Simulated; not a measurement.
A free-standing Janus 1T monolayer of SbSCl was relaxed with 5 functionals in a plane-wave code, cell and atoms free, the symmetry of the start kept (meshes: PBE 12×12×1, r2SCAN 6×6×1, PBEsol 6×6×1, LDA 6×6×1, HSE06 6×6×1). No spin polarisation and no zero-point or thermal motion; the cell was built from a prototype and may be hypothetical.

The PBE result:
```cif
data_structure
_symmetry_space_group_name_H-M 'P 1'
_symmetry_Int_Tables_number 1
_cell_length_a 3.9455
_cell_length_b 3.9455
_cell_length_c 29.6064
_cell_angle_alpha 90.000
_cell_angle_beta 90.000
_cell_angle_gamma 120.000
_cell_volume 399.14
loop_
_atom_site_label
_atom_site_type_symbol
_atom_site_fract_x
_atom_site_fract_y
_atom_site_fract_z
_atom_site_occupancy
Sb1 Sb 0.00000 0.00000 0.30774 1
S1 S 0.33333 0.66667 0.35548 1
Cl1 Cl 0.66667 0.33333 0.24874 1
```
Periodic in the plane only; c spans the vacuum.

In-plane lattice: a = 3.946 Å, b = 3.946 Å, γ = 120.0°; thickness between the outer nuclei 3.16 Å. Sb is surrounded by 3 S at 2.68 Å and 3 Cl at 2.87 Å; S is surrounded by 3 Sb at 2.68 Å; Cl is surrounded by 3 Sb at 2.87 Å.

Problem. What lattice does LDA give?

Solution. a = 3.841 Å; the area differs by -5.2 % from PBE's. Sb is surrounded by 3 S at 2.63 Å and 3 Cl at 2.81 Å; S is surrounded by 3 Sb at 2.63 Å; Cl is surrounded by 3 Sb at 2.81 Å.

Problem. How does the cell change with r2SCAN?

Solution. a = 3.917 Å; the area differs by -1.5 % from PBE's. Around Sb lie 3 S at 2.66 Å and 3 Cl at 2.86 Å; around S lie 3 Sb at 2.66 Å; around Cl lie 3 Sb at 2.86 Å.

Problem. Held at the r2SCAN cell, what mean stress do LDA and PBE find, and does its sign point to their own minimum?

Solution. Yes. LDA -1.65 N/m, and its relaxed area is -3.8 % from r2SCAN's; PBE +0.68 N/m, and its relaxed area is +1.5 % from r2SCAN's. Compression counts positive, so a positive stress asks for a larger cell.

Run times: 7 timed runs behind this (inputs of 3 atoms) needed 5.8 to 96 s of wall time each (median 9 s), on 2 threads of AMD EPYC 7R13 (Zen 3), plus one NVIDIA H100 GPU for 5 of the runs. For example: PBEsol relaxation, 5.8 s on one NVIDIA H100 GPU, with 2 threads; LDA single point, 6.9 s on 2 threads; r2SCAN relaxation, 10 s on one NVIDIA H100 GPU, with 2 threads; HSE06 relaxation, 96 s on one NVIDIA H100 GPU, with 2 threads. This isn't a like-for-like benchmark. The hosts were shared with other jobs. The program was a development build.
